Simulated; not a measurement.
Level of theory: DFT PBE, scalar-relativistic, plane waves, PAW. All cells share a 420 eV cutoff and Γ-centred k meshes spaced at most about 0.3 Å⁻¹ (about 0.25 or finer for metals, 2π included). No spin polarisation.

These are static total energies at zero pressure.

Compare these two cells of Ga₂As, each relaxed at this level.

A.

```cif
data_structure
_symmetry_space_group_name_H-M 'Aem2'
_symmetry_Int_Tables_number 39
_cell_length_a 7.6004
_cell_length_b 5.2237
_cell_length_c 6.0961
_cell_angle_alpha 90.000
_cell_angle_beta 90.000
_cell_angle_gamma 90.000
_cell_volume 242.03
loop_
_atom_site_label
_atom_site_type_symbol
_atom_site_symmetry_multiplicity
_atom_site_Wyckoff_symbol
_atom_site_fract_x
_atom_site_fract_y
_atom_site_fract_z
_atom_site_occupancy
Ga1 Ga 4 c 0.55259 0.75000 0.08496 1
Ga2 Ga 4 c 0.16138 0.75000 0.87374 1
As1 As 4 c 0.17492 0.25000 0.78916 1
```

B.

```cif
data_structure
_symmetry_space_group_name_H-M 'Fm-3m'
_symmetry_Int_Tables_number 225
_cell_length_a 6.5317
_cell_length_b 6.5317
_cell_length_c 6.5317
_cell_angle_alpha 90.000
_cell_angle_beta 90.000
_cell_angle_gamma 90.000
_cell_volume 278.66
loop_
_atom_site_label
_atom_site_type_symbol
_atom_site_symmetry_multiplicity
_atom_site_Wyckoff_symbol
_atom_site_fract_x
_atom_site_fract_y
_atom_site_fract_z
_atom_site_occupancy
Ga1 Ga 8 c 0.25000 0.75000 0.75000 1
As1 As 4 a 0.00000 0.00000 0.00000 1
```

Question: Which would you expect to be lower, and how large is the difference?

Answer: A is lower, by 107 meV/atom. A has space group Aem2 (No. 39), 20.2 Å³/atom and no gap on its mesh; B has the anti-fluorite type, space group Fm-3m (No. 225), 23.2 Å³/atom and no gap. Counting As atoms around Ga (those within 1.25 times the shortest such distance or 1.15 times the sum of covalent radii; a plus sign parts nearer from farther groups; a slash parts the counts of unlike sites), A has Ga 1+1/4 and B has Ga 4. The denser one is the lower, and pressure would at first widen the difference. In A, Ga on its first site is surrounded by 3 Ga at 2.73–2.80 Å, 1 As at 2.75 Å and 1 As at 3.13 Å; Ga on its second site has 4 As at 2.53–2.66 Å and 1 Ga at 2.80 Å; around As lie 5 Ga at 2.53–2.75 Å and 1 Ga at 3.13 Å. In B, Ga has 4 As at 2.83 Å and 6 Ga at 3.27 Å; around As lie 8 Ga at 2.83 Å. Origin: A, invented, then shaken at random and relaxed again; B, invented. Shaken at random and relaxed again, B falls into a cell with space group C2/m (No. 12), 115 meV/atom lower and the lowest form computed, so it is a saddle point or a shallow minimum.

In Fm-3m an odd number of electrons in the primitive cell allows no gap without spin; a larger cell or a magnetic state could open one. Cells without such a test can be saddle points. Some candidate types were left out of the draw beforehand, so a known form may be missing.
